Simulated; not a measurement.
**Charge transition levels of C started in the widest void in diamond**

Supercell of 129 atoms (a = 10.052 Å, b = 10.052 Å, c = 10.052 Å, α = 60.00°, β = 60.00°, γ = 60.00°), the single k point (¼, ¼, ¼) without its symmetry partners, the program with PAW and plane waves, without spin–orbit coupling. Each charge state was relaxed with PBEsol; other functionals are single points on PBEsol atoms; where several starts ran, each row takes the lowest. The valence top and gap of the host come from its small cell on a dense mesh, with the band extrema sought between the mesh points, lined up by the mean potential. Energies hold the monopole and alignment terms (assumed dielectric constant 5.7) and put the Fermi level at the host's valence top.

PBEsol (host gap 4.03 eV):

```
charge  energy less that of q = +2 (eV)  moment (μB)  nearest atoms to the placed atom or the middle of the vacant sites (Å)
    +2                            0.000  0 (no spin)                                          C 1.29, C 1.39, C 1.40, C 2.17
     0                            0.508  0 (no spin)                                          C 1.28, C 1.40, C 1.41, C 2.16
    −2                            7.923  0 (no spin)                                          C 1.30, C 1.39, C 1.40, C 2.17
```

(1) Where do the PBEsol transition levels lie? A level (q/q′) is [E(q′) − E(q)]/(q − q′).

HSE06 (host gap 5.31 eV):

```
charge  energy less that of q = +2 (eV)  moment (μB)  nearest atoms to the placed atom or the middle of the vacant sites (Å)
    +2                            0.000  0 (no spin)                                          C 1.29, C 1.39, C 1.40, C 2.17
     0                            1.509  0 (no spin)                                          C 1.28, C 1.40, C 1.41, C 2.16
    −2                           10.641  0 (no spin)                                          C 1.30, C 1.39, C 1.40, C 2.17
```

(2) Where do the HSE06 transition levels lie? A level (q/q′) is [E(q′) − E(q)]/(q − q′).

A level within a few tenths of an eV of an edge may be shallow, or near the edge only because that functional's gap is too small. A cell of this size at one k point can't place a shallow carrier.

Each state relaxed from few starts and may have missed a lower structure; the structure can change with the charge, also beyond the atoms listed.

Answers

(1) Among the charges computed, from the valence top: (+2/0) at 0.25 eV, across charges that are missing here (it is a level only if those are never the lowest); (0/−2) at 3.71 eV, across charges that are missing here (it is a level only if those are never the lowest).

(2) Among the charges computed, from the valence top: (+2/0) at 0.75 eV, across charges that are missing here (it is a level only if those are never the lowest); (0/−2) at 4.57 eV, across charges that are missing here (it is a level only if those are never the lowest).

Among the charge states computed, neutral carbon is lowest over most of the gap with both functionals. In HSE06 the double-donor level lies low in the gap, at 0.75 eV, and the double-acceptor level high, at 4.57 eV; the PBEsol donor level is too close to the valence edge to count as deep.

The added atom has not stayed at the centre of the void. Its shortest contact, 1.28 Å in the neutral state, is well below a diamond single bond, which suggests a split self-interstitial with two carbon atoms sharing a lattice site. The nearest distances hardly change with charge, so the electrons probably enter or leave largely non-bonding p orbitals on this pair, not the σ framework.

In the ideal split form these p orbitals are nearly degenerate, and two electrons in them favour open-shell configurations. The imposed pairing therefore probably places the neutral state too high in energy. Allowing spin polarization could lower the donor level and raise the acceptor level, widening the neutral range relative to the doubly charged states.

Wall times: PBEsol single point (3 runs, 2 to 128 atoms), 2 to 26 s each on 7 to 8 threads, plus one NVIDIA GB300 GPU for one of the runs; PBEsol relaxation (3 runs, 129 atoms), 31 s to 6.5 min each on 7 to 8 threads, plus one NVIDIA GB300 GPU for 2 of the runs; HSE06 single point (7 runs, 2 to 129 atoms), 21 s to 14 min each on 2 to 8 threads, plus one NVIDIA GB300 GPU for 3 of the runs. They ran on 2 to 8 threads of Arm Neoverse V2 (where recorded), plus one NVIDIA GB300 GPU for 6 of the runs. Launch command of the longest: `dft run in.yaml --threads 7 --pin off --max-ram 26600MiB --runs-dir r --events-out ev --progress --plain`. Each time covers all that its run computed. Some machines were shared, and the program was a development build.
